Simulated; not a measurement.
An input:

```yaml
crystal:
  lattice:
    - [3.1481423194, 0.0, 0.0]
    - [-1.5740711597, 2.7263712233, 0.0]
    - [0.0, 0.0, 10.2802144081]
  atoms:
    - { symbol: Ga, position: [0.0, 0.0, 0.0] }
    - { symbol: Ga, position: [0.0, 0.0, 0.5] }
    - { symbol: Ga, position: [0.3333333333, 0.6666666667, 0.25] }
    - { symbol: Ga, position: [0.6666666667, 0.3333333333, 0.75] }
hamiltonian:
  xc: rpbe
  pseudopotentials:
    kind: paw
    paw:
      Ga: "pseudopotentials/Ga.paw"
basis:
  ecutwfc: 420
  fft_grid_basis: typed
kpoints:
  mp_grid: { grid: [13, 13, 4], shift: [0, 0, 0] }
magnetization:
  spin_polarized: false
scf:
  occupations: { method: fermi_dirac, width: 0.1 }
  lower_state_search: "off"
output:
  stress: true
```

Terminal output

```
Engine: dft, x86_64-unknown-linux-gnu
Pseudopotentials: kind: paw
Pseudopotential: Ga, paw, valence charge 13, recommended cutoff 420 eV (normal) 
Functional definition: RPBE
  parameter kappa = 0.804
  parameter beta = 0.06672455060314922
  exchange = rpbe_x(kappa = kappa, mu = beta*pi^2/3)
  correlation = pbe_c(beta = beta)
Crystal: 4 atoms, lattice volume = 88.235 Å³
Basis set: ecut = 420 eV, 1679 PW (Γ)
Bands: 30, of which v1, the nominal top of the filled ones, is band 26 counted from 1 (25 counted from 0)
Symmetry: 24 space group operations
Space group: P63/mmc (ITA 194), of the structure as read, at distance tolerance 4.5e-5 Å
k-points: 63 of 676
Non-local potential: Ga, projectors of the file, l = 0: 2, l = 1: 2, l = 2: 3, l = 3: 1
PAW form: soft (Blöchl's): semilocal exchange-correlation on the pseudo side does not see the compensation charge
PAW frozen core: Ga, regenerated for the run's functional, and the local potential with it (the file was generated under x = pbe(κ = 0.804, μ = 0.2195149727645171), c = pbe(β = 0.06672455060314922))
PAW one-centre angular grid: Ga, 590 points (default); XC on 64 Gauss nodes
Initial density: superposition of atomic densities (neutral atoms: chi_scale 0, normalization atom), corrected by the library's trained network
Initial wavefunctions: pseudopotential atomic-orbital guess
Functional: x = rpbe, c = pbe(β = 0.06672455060314922)
SCF iter   1: F=—  HF=-15154.232497 eV  |F-HF|=—  |Δ(HF+E_count)|=         —  Δρ=5.13e-3  dr2=8.21e-3  ethr=1.77e-3  ⟨swp⟩=5.6  Hψ=14656  notcnv=0  defer=16
automatic band count: the SCF goes on with 34 bands, as 30 were too few: the levels above may hold too much charge
SCF iter   2: F=—  HF=-15154.229956 eV  |F-HF|=—  |Δ(HF+E_count)|=   2.54e-3  Δρ=2.11e-3  dr2=2.49e-3  ethr=1.58e-5  ⟨swp⟩=2.0  Hψ=3980  notcnv=0  defer=17
SCF iter   3: F=—  HF=-15154.229687 eV  |F-HF|=—  |Δ(HF+E_count)|=   2.68e-4  Δρ=1.35e-3  dr2=9.37e-4  ethr=4.79e-6  ⟨swp⟩=2.0  Hψ=3562  notcnv=0  defer=17
SCF iter   4: F=—  HF=-15154.229647 eV  |F-HF|=—  |Δ(HF+E_count)|=   4.05e-5  Δρ=1.97e-4  dr2=4.62e-5  ethr=1.80e-6  ⟨swp⟩=1.2  Hψ=2174  notcnv=0  defer=17
SCF iter   5: F=—  HF=-15154.229660 eV  |F-HF|=—  |Δ(HF+E_count)|=   1.26e-5  Δρ=3.96e-5  dr2=8.58e-7  ethr=8.89e-8  ⟨swp⟩=2.8  Hψ=3762  notcnv=0  defer=17
SCF iter   6: F=-15154.229659 eV  HF=-15154.229659 eV  |F-HF|=7.09e-10  |Δ(HF+E_count)|=   5.41e-8  Δρ=1.16e-5  dr2=9.63e-8  ethr=1.92e-10  ⟨swp⟩=4.5  Hψ=7555  notcnv=0
SCF 1 converged in 6 iterations: F = -15154.229659 eV  dr2 = 9.63e-8
SCF converged after 6 iterations
Free energy (F): -15154.229659 eV
Harris-Foulkes:  -15154.229659 eV  (|F-HF|=7.09e-10)
Internal energy: -15154.169155 eV  (E = F + TS)
E sigma→0 (E₀):  -15154.199407 eV
Entropy (-TS):   -0.060504 eV (-15.126 meV/atom)
Fermi energy:    7.913132 eV
--- Per-component energies (eV) ---
  E_band       = -227.451282
  E_kinetic    = 451.540901
  E_local      = -7562.777793  (includes V_loc(G=0)·N_el)
  E_nonlocal   = 1687.657855
  E_hartree    = 3520.391112
  E_xc         = -274.397697
  E_vxc        = -226.903129  (∫ρ·V_xc dr)
  E_paw        = -7963.764332  (= ΣΔE_a)
  E_vpaw       = -1617.731678  (= ΣTr[D̂ρ^β])
  E_aug_tail   = -0.000434  (compensation charges beyond the density's cutoff)
  E_ewald      = -5012.322489
  E_core_change = -0.496279  (= ΣΔE_core)
  E_smearing   = -0.060504  (= −TS)
  E_closure    = 0.000000  (closes the sum)
  Σ components = -15154.229659   (vs F -15154.229659, Δ=0.00e0)
--- Stress (GPa, compression-positive) ---
       -3.713187       0.000000       0.000000
       -0.000000      -3.713187       0.000000
        0.000000       0.000000      -3.526911
  P = ⅓ Tr σ = -3.6511 GPa (-36.511 kbar)
```

The RPBE equation of state behind this (4 atoms in its input) needed 5.3 s of wall time on 2 threads of Intel Xeon Platinum 8375C (Ice Lake). The host was shared, and the program was a development build.
